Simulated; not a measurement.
# RhTe (zincblende structure)

Computed with an electronic-structure code (plane waves, PAW, 500 eV cutoff): r²SCAN, scalar-relativistic, no spin polarisation, Γ-centred 10×10×10 mesh, 0.05 eV Gaussian smearing; PAW files: the program's generated set soft_2.

```
CELL_PARAMETERS angstrom
0.00000 2.93541 2.93541
2.93541 0.00000 2.93541
2.93541 2.93541 0.00000
ATOMIC_POSITIONS crystal
Rh 0.00000 0.00000 0.00000
Te 0.25000 0.25000 0.25000
```

The start was a prototype's sites filled with these elements. The Crystallography Open Database lists the compound in space group P63/mmc, so this is a trial structure.

The run above is the reference. The same cell was run again with other input settings; several of them aren't fit for production, so the rows show the settings' effect and aren't properties of the material.

| keys changed | outcome | ΔE (meV/atom) | P (GPa) | gap on the mesh (eV) | cell moment (μB) | largest force component (eV/Å) | SCF iterations | rough core-seconds | new warnings |
| --- | --- | --- | --- | --- | --- | --- | --- | --- | --- |
| none (reference) | converged | 0.0 | 0.0 | metal | – | 0.000 | – | – | – |
| hamiltonian.xc: "r2scan" → "rpbe"; basis.xc_grid: 2; scf.occupations.method: "gaussian" → "cold"; scf.occupations.width: 0.05 → 0.001 | converged | – | 4.4 | metal | – | 0.000 | 11 | 10 | – |
| hamiltonian.xc: "r2scan" → "rpbe"; scf.occupations.method: "gaussian" → "cold"; scf.initial_density.chi_scale: 0.0 | converged | – | 4.4 | metal | – | 0.000 | 7 | 9 | – |
| kpoints.mp_grid.grid: [10, 10, 10] → [15, 15, 15] | converged | 1.1 | 0.0 | metal | – | 0.000 | 6 | 30 | – |
| scf.occupations.method: "gaussian" → "fermi_dirac"; scf.occupations.width: 0.05 → 0.15 | converged | -0.1 | 0.3 | metal | – | 0.000 | 6 | 10 | – |
| scf.eigensolver.kind: "davidson"; scf.lower_state_search: "standard" | converged | 0.0 | 0.0 | metal | – | 0.000 | 6 | 17 | – |
| scf.occupations.method: "gaussian" → "fermi_dirac"; scf.occupations.width: 0.05 → 0.001; scf.initial_density.chi_scale: 0.3; accuracy: "medium" | converged | 0.1 | 0.0 | metal | – | 0.000 | 10 | 14 | – |

These changes also left energy (to 0.1 meV/atom), pressure, gap, moment and forces as in the reference: scf.mixing.algorithm: "msr1"; scf.mixing.beta: 0.05.

ΔE is the energy with the smearing extrapolated to zero. It is left out where the change alters the Hamiltonian or the spin treatment. The varied runs start from atomic densities (corrected by the program's trained start where that serves), with the default search for lower states unless a row changes it.

Problem. What happens with these changes: scf.occupations.width: 0.05 → null; scf.occupations.method: "gaussian" → "tetrahedron"; hamiltonian.hubbard: {"sites": [{"species": "Rh", "l": "d", "u_eff": 5.0}], "double_counting": "fll"}?

Solution. outcome converged, P (GPa) -1.8, gap on the mesh (eV) metal, largest force component (eV/Å) 0.000, SCF iterations 10, rough core-seconds 15, new warnings band table not solved further; filled band counts differ across k points; tetrahedron derivatives may miss energy slope.

Problem. What happens with these changes: scf.algorithm: "direct_min"; hamiltonian.xc: "r2scan" → "lda"?

Solution. outcome converged, P (GPa) -4.2, gap on the mesh (eV) metal, largest force component (eV/Å) 0.000, SCF iterations 6, rough core-seconds 18.

Of the reference: Scalar-relativistic only: spin–orbit splittings of the heavy atoms' levels are missing. The cell is a metal with an odd number of electrons, and spin polarisation wasn't tried.

Hardware for the timed runs behind this: 2 threads of Arm Neoverse V2. The hosts were shared with other jobs. The program was a development build.
